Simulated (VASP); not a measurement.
## ZrGe2: single point with PBEsol

ZrGe2:

```
Zr Ge
1.0
     4.31908    0.00000    0.00000
    -2.15954    3.74043    0.00000
     0.00000    0.00000    3.44739
Zr Ge
1 2
Direct
  0.00000 0.00000 0.00000
  0.33333 0.66667 0.50000
  0.66667 0.33333 0.50000
```

The cell comes from a database or a generator and needn't be the stable form of this composition.

| Property | Result |
| --- | --- |
| Program | VASP 6.6.1 |
| Task | single point |
| Functional | PBEsol |
| Potentials or basis | VASP PAW PBE potentials, release 64 (Zr_sv, Ge_d) |
| Cutoff | 520 eV |
| k mesh | 10 × 10 × 8 |
| Occupations | gaussian, width 0.05 eV |
| Spin | no spin polarisation |
| Dipole correction | no |
| Further INCAR settings | ALGO = Normal; EDIFF = 1e-06; NBANDS = 27 |

```yaml
Pressure: 0.1 GPa
Band_gap_on_the_k_mesh: none (metal or under the smearing width)
```

Levels at points of the mesh, in eV from the Fermi level:
```
           k point  band 18  band 19  band 20  band 21  band 22  band 23
(0.00, 0.00, 0.00)    -3.85    -1.73    -0.10     0.96     0.96     1.56
(0.50, 0.00, 0.00)    -3.44    -1.01     0.50     0.50     1.32     2.80
(0.00, 0.00, 0.50)    -2.05    -2.05    -2.03    -2.03    -0.34    -0.34
(0.50, 0.00, 0.50)    -3.88    -3.87    -0.42     1.39     1.62     2.49
```

It took 32 s on 1 thread of Intel(R) Xeon(R) 6975P-C (Granite Rapids), with other jobs on the host, peak memory 0.24 GiB.

Caveat: the PAW data sets were made with another functional, which shifts forces and pressure a little.
